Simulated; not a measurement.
# TiP2S6: 49Ti NMR of the central transition

Cell: a COD entry, its atoms then relaxed with PBE in this cell.

```cif
data_TiP2S6
_symmetry_space_group_name_H-M 'Fdd2'
_symmetry_Int_Tables_number 43
_cell_length_a 7.4400
_cell_length_b 10.8420
_cell_length_c 21.5350
_cell_angle_alpha 90.000
_cell_angle_beta 90.000
_cell_angle_gamma 90.000
loop_
_atom_site_label
_atom_site_type_symbol
_atom_site_symmetry_multiplicity
_atom_site_Wyckoff_symbol
_atom_site_fract_x
_atom_site_fract_y
_atom_site_fract_z
Ti Ti 8 a 0.5000 0.5000 0.5993
P P 16 b 0.3635 0.8149 0.1893
S7 S 16 b 0.2576 0.4857 0.6760
S11 S 16 b 0.4870 0.7777 0.2720
S15 S 16 b 0.4809 0.7223 0.6144
```

One atom of each set is listed; the run and its k-mesh use a cell of 18 atoms with edges of 12.06, 11.39, 6.57 Å.

Level of theory: DFT, r2SCAN, plane waves and PAW, scalar-relativistic, collinear spin, 500 eV cutoff, Γ-centred 5×5×5 k-points, Fermi–Dirac smearing 0.02 eV. Start moments as typed (μB): 2 on each Ti, none on the rest.

49Ti has I = 7/2 and Q = 247.0 mb (Pyykkö 2018); at 35.2 T its Larmor frequency is ν₀ = 84.6 MHz. Only the quadrupole interaction is simulated: positions count from each site's isotropic chemical shift, and shift anisotropy, dipolar and J coupling are left out.

Problem. What does the 49Ti spectrum (static powder) show for each site?

Solution. 

```tsv
site	first shell	C_Q (MHz)	η	P_Q (MHz)	δ_QIS (ppm)	breadth (kHz)
Ti	6 S at 2.44–2.45 Å	-13.5	0.39	13.8	-68.1	38.5
```

δ_QIS = −(ν_Q²/30ν₀²)[I(I+1) − 3/4](1 + η²/3) × 10⁶ ppm with ν_Q = 3|C_Q|/[2I(2I−1)]; it falls as 1/B₀² in ppm, and the breadth as 1/B₀ in kHz.

The largest force is 0.3 eV/Å, so the atoms aren't at the calculated equilibrium and relaxing them would move these values. The program didn't check the stability of this electronic state in full, so a lower one may lie near. The start moments die out, and the run ends without spin.

The run took 3 min of wall time (11 min of CPU time) and 3.8 GiB at its peak, on 4 threads of Intel Xeon Platinum 8488C (Sapphire Rapids) (x86_64; 4 cores open to the job, memory cap 8.0 GiB, no GPU), a shared host with a load of 0.5 a core.
